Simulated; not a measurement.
An input:

```yaml
crystal:
  lattice:
    - [14.0, 0.0, 0.0]
    - [0.0, 14.4, 0.0]
    - [0.0, 0.0, 14.8]
  atoms:
    - { symbol: Th, position: [0.5, 0.5, 0.5], spin: 2.0 }
  symmetry: { detect: false, time_reversal: true }
hamiltonian:
  xc: pbe
  pseudopotentials:
    kind: paw
    paw:
      Th: "pseudopotentials/Th.paw"
basis:
  ecutwfc: 420
  fft_grid_basis: typed
kpoints:
  mp_grid: { grid: [1, 1, 1], shift: [0, 0, 0] }
magnetization:
  spin_polarized: true
scf:
  occupations: { method: fermi_dirac, width: 0.01 }
```

Terminal output

```
Engine: dft, x86_64-unknown-linux-gnu
Pseudopotentials: kind: paw
Pseudopotential: Th, paw, valence charge 12, recommended cutoff 420 eV (normal) 
Functional definition: PBE
  parameter kappa = 0.804
  parameter beta = 0.06672455060314922
  exchange = pbe_x(kappa = kappa, mu = beta*pi^2/3)
  correlation = pbe_c(beta = beta)
Crystal: 1 atoms, lattice volume = 2983.680 Å³
Basis set: ecut = 420 eV, 58327 PW (Γ)
Bands: 11, of which v1, the nominal top of the filled ones, is band 6 counted from 1 (5 counted from 0)
Symmetry: 1 space group operations
k-points: 1
Non-local potential: Th, projectors of the file, l = 0: 3, l = 1: 2, l = 2: 2, l = 3: 3
PAW form: soft (Blöchl's): semilocal exchange-correlation on the pseudo side does not see the compensation charge
PAW one-centre angular grid: Th, 590 points (default); XC on 64 Gauss nodes
Initial density: superposition of atomic densities (neutral atoms: chi_scale 0, normalization atom)
Starting moments: Σ|m| = 2 μB on 1 of 1 site
Initial wavefunctions: pseudopotential atomic-orbital guess
Functional: x = pbe(κ = 0.804, μ = 0.2195149727645171), c = pbe(β = 0.06672455060314922)
iter 1 solved again at ethr=3.67e-6 eV; its pass at ethr=3.10e-3 eV (dr2=4.41e-4 eV) is discarded
SCF iter   1: F=—  HF=-13227.026828 eV  |F-HF|=—  |Δ(HF+E_count)|=         —  Δρ=2.34e-4 (↑2.34e-4 ↓1.22e-4)  dr2=5.04e-4  dr2_m=8.32e-4  M=2.000 μB ∫|m|=2.000 μB  β_m=0.65  ethr=3.67e-6  ⟨swp⟩=5.5  Hψ=661  notcnv=0
Mixer restart at iter 1: flushing history
automatic band count: the SCF goes on with 15 bands, as 11 were too few: the levels above may hold too much charge
automatic band count: the SCF goes on with 23 bands, as 15 were too few: the levels above may hold too much charge
spin=Collinear: Resta preconditioning applied to the charge; magnetization (m = ρ↑ − ρ↓) channel mixes plain (no charge-response kernel on spin).
SCF iter   2: F=—  HF=-13227.030054 eV  |F-HF|=—  |Δ(HF+E_count)|=   3.23e-3  Δρ=1.39e-4 (↑1.39e-4 ↓6.04e-5)  dr2=2.78e-4  dr2_m=2.42e-4  M=2.000 μB ∫|m|=2.000 μB  β_m=0.65  ethr=3.67e-6  ⟨swp⟩=7.5  Hψ=127  notcnv=0
SCF iter   3: F=—  HF=-13227.033463 eV  |F-HF|=—  |Δ(HF+E_count)|=   3.41e-3  Δρ=9.87e-4 (↑9.87e-4 ↓1.65e-5)  dr2=2.90e-2  dr2_m=6.68e-3  M=2.000 μB ∫|m|=2.000 μB  β_m=0.45  ethr=2.32e-6  ⟨swp⟩=5.0  Hψ=115  notcnv=0  recentre
SCF iter   4: F=—  HF=-13227.032174 eV  |F-HF|=—  |Δ(HF+E_count)|=   1.29e-3  Δρ=7.10e-4 (↑7.10e-4 ↓1.42e-5)  dr2=2.07e-2  dr2_m=3.44e-3  M=2.000 μB ∫|m|=2.000 μB  β_m=0.73  ethr=2.32e-6  ⟨swp⟩=2.0  Hψ=50  notcnv=0
...
SCF iter  84: F=—  HF=-13227.377216 eV  |F-HF|=—  |Δ(HF+E_count)|=   8.18e-7  Δρ=5.30e-7 (↑5.30e-7 ↓3.99e-7)  dr2=1.28e-8  dr2_m=3.89e-9  M=2.000 μB ∫|m|=2.331 μB  ethr=2.27e-11  ⟨swp⟩=6.0  Hψ=234  notcnv=0
SCF iter  85: F=—  HF=-13227.377218 eV  |F-HF|=—  |Δ(HF+E_count)|=   2.54e-6  Δρ=1.24e-6 (↑1.24e-6 ↓6.61e-7)  dr2=9.07e-8  dr2_m=1.28e-8  M=2.000 μB ∫|m|=2.331 μB  ethr=2.27e-11  ⟨swp⟩=7.0  Hψ=268  notcnv=0
SCF iter  86: F=—  HF=-13227.377222 eV  |F-HF|=—  |Δ(HF+E_count)|=   3.85e-6  Δρ=2.80e-6 (↑2.80e-6 ↓8.25e-7)  dr2=7.01e-7  dr2_m=4.52e-8  M=2.000 μB ∫|m|=2.331 μB  ethr=2.27e-11  ⟨swp⟩=8.5  Hψ=300  notcnv=0
SCF iter  87: F=—  HF=-13227.377222 eV  |F-HF|=—  |Δ(HF+E_count)|=   5.12e-9  Δρ=6.38e-7 (↑6.38e-7 ↓3.68e-7)  dr2=4.00e-8  dr2_m=3.77e-9  M=2.000 μB ∫|m|=2.331 μB  ethr=2.27e-11  ⟨swp⟩=1.0  Hψ=123  notcnv=0
SCF iter  88: F=—  HF=-13227.377222 eV  |F-HF|=—  |Δ(HF+E_count)|=   2.52e-7  Δρ=3.81e-7 (↑3.81e-7 ↓2.80e-7)  dr2=5.16e-9  dr2_m=2.08e-9  M=2.000 μB ∫|m|=2.331 μB  ethr=2.27e-11  ⟨swp⟩=3.0  Hψ=183  notcnv=0
SCF iter  89: F=—  HF=-13227.377223 eV  |F-HF|=—  |Δ(HF+E_count)|=   4.07e-7  Δρ=3.91e-7 (↑3.91e-7 ↓2.80e-7)  dr2=3.60e-9  dr2_m=2.28e-9  M=2.000 μB ∫|m|=2.331 μB  ethr=2.27e-11  ⟨swp⟩=5.0  Hψ=233  notcnv=0
SCF iter  90: F=—  HF=-13227.377224 eV  |F-HF|=—  |Δ(HF+E_count)|=   1.06e-6  Δρ=7.19e-7 (↑7.19e-7 ↓4.97e-7)  dr2=3.66e-8  dr2_m=5.10e-9  M=2.000 μB ∫|m|=2.331 μB  ethr=2.27e-11  ⟨swp⟩=6.0  Hψ=241  notcnv=0
SCF iter  91: F=—  HF=-13227.377229 eV  |F-HF|=—  |Δ(HF+E_count)|=   4.75e-6  Δρ=5.41e-6 (↑5.41e-6 ↓1.08e-6)  dr2=2.30e-6  dr2_m=1.73e-7  M=2.000 μB ∫|m|=2.331 μB  ethr=2.27e-11  ⟨swp⟩=9.5  Hψ=321  notcnv=0
SCF iter  92: F=—  HF=-13227.377228 eV  |F-HF|=—  |Δ(HF+E_count)|=   2.20e-7  Δρ=5.93e-7 (↑5.93e-7 ↓2.76e-7)  dr2=1.53e-8  dr2_m=3.65e-9  M=2.000 μB ∫|m|=2.331 μB  ethr=2.27e-11  ⟨swp⟩=3.0  Hψ=167  notcnv=0
SCF iter  93: F=-13227.377228 eV  HF=-13227.377228 eV  |F-HF|=3.29e-9  |Δ(HF+E_count)|=   1.21e-7  Δρ=2.67e-7 (↑2.67e-7 ↓1.98e-7)  dr2=1.71e-9  dr2_m=1.17e-9  M=2.000 μB ∫|m|=2.331 μB  ethr=2.27e-11  ⟨swp⟩=2.0  Hψ=171  notcnv=0
SCF 1 converged in 93 iterations: F = -13227.377228 eV  dr2 = 1.71e-9
iteration 93: the least curvature of the free energy that was read at this close is 0.002 (0.106 in the run's own bands): near zero (its residual is 0.005), and the free energy falls along no way that was tried (none was if the reading's last walks met no value under 0.05)
SCF converged after 93 iterations
Stability not told: the check came to no verdict; the value that it reports is 9.8e-4 (residual 9.2e-3): no lower mode is shown, and none is ruled out
Magnetization: 2.0000 μB (7.0000 up, 5.0000 down)
Absolute magnetization: 2.3445 μB (∫|ρ↑−ρ↓|, with the PAW one-centre terms)
Spin contamination: 0.1309 ħ² per cell (⟨S²⟩ above its minimum at these occupations)
Per-site moments (μB) at R_I (Å): [(1.9999512167037528, 5.775)]
Free energy (F): -13227.377228 eV
Harris-Foulkes:  -13227.377228 eV  (|F-HF|=3.29e-9)
Internal energy: -13227.377228 eV  (E = F + TS)
E sigma→0 (E₀):  -13227.377228 eV
Fermi energy:    -2.870485 eV
--- Per-component energies (eV) ---
  E_band       = -235.276699
  E_kinetic    = 216.822322
  E_local      = -1544.827336  (includes V_loc(G=0)·N_el)
  E_nonlocal   = 164.205460
  E_hartree    = 572.104033
  E_xc         = -380.480864
  E_vxc        = -166.294581  (∫ρ·V_xc dr)
  E_paw        = -12051.028169  (= ΣΔE_a)
  E_vpaw       = -49.390477  (= ΣTr[D̂ρ^β])
  E_aug_tail   = -0.000001  (compensation charges beyond the density's cutoff)
  E_ewald      = -204.172675
  E_smearing   = -0.000000  (= −TS)
  E_closure    = -0.000000  (closes the sum)
  Σ components = -13227.377228   (vs F -13227.377228, Δ=0.00e0)
--- Band table (eV) ---
  k-point 0 ↑: bands = ["-44.5375", "-22.4211", "-22.4210", "-22.3622", "-4.1763", "-3.0744", "-3.0742", "-2.6650", "-2.6650", "-2.6464", "-2.6404", "-2.6403", "-2.6315", "-2.5457", "-2.4820", "-2.4820", "-2.4054", "-1.1002", "-1.0002", "-0.9976", "-0.0619", "0.5514", "0.5650"]
  k-point 0 ↓: bands = ["-44.1194", "-21.9606", "-21.9604", "-21.5004", "-3.6692", "-2.4804", "-2.4702", "-2.3500", "-2.3499", "-2.1845", "-2.1070", "-2.1069", "-2.0514", "-2.0514", "-1.8966", "-1.5562", "-1.5557", "-0.8375", "-0.8345", "-0.4328", "-0.0044", "0.5923", "0.6489"]
```

Timing: the run behind this took 6.2 min of wall time on 2 threads (processor not recorded). The program was a development build.
